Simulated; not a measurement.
Level of theory: DFT PBE, scalar-relativistic, plane waves, PAW. All cells share a 420 eV cutoff and Γ-centred k meshes spaced at most about 0.3 Å⁻¹ (about 0.25 or finer for metals, 2π included). No spin polarisation.

All energies are static (0 K, no zero-point motion).

Question: Order these relaxed structures of Si2C by energy, lowest first, with the energy over the lowest of them.
1.

```
CELL_PARAMETERS angstrom
4.03722 0.00000 0.00000
-2.01861 3.49633 0.00000
0.00000 0.00000 7.18622
ATOMIC_POSITIONS crystal
Si 0.33333 0.66667 0.73512
Si 0.33333 0.66667 0.26488
Si 0.66667 0.33333 0.73512
Si 0.66667 0.33333 0.26488
C 0.33333 0.66667 0.00000
C 0.66667 0.33333 0.00000
```

2.

```
CELL_PARAMETERS angstrom
5.27197 0.00000 0.00000
-2.63598 4.56566 0.00000
0.00000 0.00000 2.73297
ATOMIC_POSITIONS crystal
Si 0.00000 0.00000 0.00000
Si 0.41287 0.00000 0.50000
Si 0.00000 0.41287 0.50000
Si 0.58713 0.58713 0.50000
C 0.66667 0.33333 0.00000
C 0.33333 0.66667 0.00000
```

3.

```
CELL_PARAMETERS angstrom
4.27368 0.00000 0.00000
0.00000 5.70871 0.00000
0.00000 0.00000 2.88277
ATOMIC_POSITIONS crystal
Si 0.27331 0.87240 0.50000
Si 0.77331 0.62760 0.00000
Si 0.72669 0.12760 0.50000
Si 0.22669 0.37240 0.00000
C 0.50000 0.50000 0.50000
C 0.00000 0.00000 0.00000
```

Answer: 2 (0 meV/atom), 3 (13 meV/atom), 1 (351 meV/atom). Forms: cell 2 P-62m; cell 3 anti-CaCl2 type, Pnnm; cell 1 P6/mmm. Counting C atoms around Si (those within 1.25 times the shortest such distance or 1.15 times the sum of covalent radii, 1.27 where that leaves under three; a plus sign parts nearer from farther groups; the shortest distance is added where it exceeds 1.18 times the sum of covalent radii; a slash parts the counts of unlike sites): cell 2 has Si 4/6 from 3.0 Å; cell 3 has Si 2+1; cell 1 has Si 1. Cell 3 holds Si–Si pairs (shortest 2.42 Å); cell 1 holds Si–Si nets (shortest 2.33 Å) (bonds between like non-metal atoms; other contacts aren't counted). All come from invented guesses. The lowest form computed isn't among them: it has space group P-6m2 (No. 187), 13.0 Å³/atom and lies 0.59 eV/atom below the best shown. Even the lowest of the cells shown lies +0.83 eV/atom against the elements.

For metals, differences of a few meV/atom aren't resolved. Weakly bound directions are ill-defined at this level, which has no dispersion term (P6/mmm), and this can change margins and order among such cells. Cells relaxed within their symmetry can be saddle points. Some candidate types were left out of the draw beforehand, so a known form may be missing.
